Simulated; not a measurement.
Appearance energy of a fragment ion: C3H6O → C2H3O+ + CH3 + e⁻

Species: C3H6O `C[C](C)[O]`, triplet; C2H3O+ `CC#[O+]`, singlet; CH3 (methyl radical) `[CH3]`, doublet. 

Shapes, held fixed at every level: PBE0-D4/def2-TZVP. Programs: an electronic-structure code. Electronic energies: no zero-point or thermal term.

```tsv
level	kind	ΔE (eV)	less CCSD(T)/CBS estimate	core time (sum over the molecules)
B3LYP-D4/def2-TZVPP	global hybrid	+7.46	+0.23	29 s
PBE0-D4/def2-TZVPP	global hybrid	+7.58	+0.35	21 s
wB97X-V/def2-TZVPP	range-separated hybrid	+7.45	+0.22	55 s
CCSD(T)/def2-SVP	coupled cluster or CI	+6.95	-0.28	40 s
CCSD/def2-SVP	coupled cluster or CI	+7.00	-0.23	–
CCSD/def2-TZVPP	coupled cluster or CI	+7.14	-0.09	–
CCSD(T)/CBS estimate	coupled cluster or CI	+7.23	0.00	17 min
```

The highest level, CCSD(T)/CBS estimate, gives ΔE = +7.23 eV; the levels span +6.95 to +7.58. The column of differences is taken from that level and isn't an error. No measured value is set beside it here. Open shells run unrestricted unless RO is named. The CBS estimate extrapolates MP2 from def2-TZVPP and def2-QZVPP and adds CCSD(T) − MP2 in the triple-zeta set, cores frozen. The onset seen in experiment also holds zero-point changes and kinetic shifts. Core time is wall time times threads, on shared x86 and Arm servers, and rough.

Cost: 18 of the runs behind this (inputs of 4 to 10 atoms) took 0.35 s to 3.4 min of wall time each (median 3.1 s), on 2 to 4 threads of Intel Xeon Platinum 8259CL (where recorded). Some hosts were shared, and the program was a development build.
